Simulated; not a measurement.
BiRh, DFT, PBE, all-electron LAPW, scalar-relativistic, run on 1 thread of Intel(R) Xeon(R) 6975P-C (Granite Rapids) on a shared host.

The cell was built from the zincblende type and relaxed in the same program; it needn't be a known or the stable phase. The listed cell was then made from it by scaling, straining or moving an atom.

Command: `dft run input.yaml --threads 1 --pin off --max-ram 2048MiB --backend cpu --events-out ev --progress --plain --runs-dir out`

```yaml
crystal:
  lattice:
    - [-0.015265658, 3.0531315903, 3.0531315903]
    - [3.0531315903, -0.015265658, 3.0531315903]
    - [3.0378659323, 3.0378659323, 0.0]
  atoms:
    - { symbol: Rh, position: [0.0, 0.0, 0.0] }
    - { symbol: Bi, position: [0.25, 0.25, 0.25] }
kpoints:
  mp_grid: { grid: [9, 9, 9] }
scf:
  occupations: { method: fermi_dirac, width: 0.05 }
hamiltonian:
  xc: pbe
  pseudopotentials: { kind: all_electron, lapw: { basis_error: 0.001 } }
output:
  forces: true
  stress: true
  eigenvalues: true
```

(1) How large is the problem that the program sets up?

(2) About how long does it take, and how much memory does it use?

(3) And the same cell and mesh by PAW (frozen-core files), asked for forces, stress, eigenvalues, efg, on the same hardware?

(4) And the same cell and mesh by crystal-made all-electron datasets, asked for forces, stress, eigenvalues, efg, on the same hardware?

Answers

(1) 125 irreducible k-points, 645 plane waves at Γ, 45 bands.

(2) 89 s of wall time for 8 SCF iterations, with a peak of 0.72 GiB. Times on shared machines scatter by tens of per cent.

(3) 8.2 s, peak memory 0.55 GiB.

(4) 59 s, peak memory 1.3 GiB.
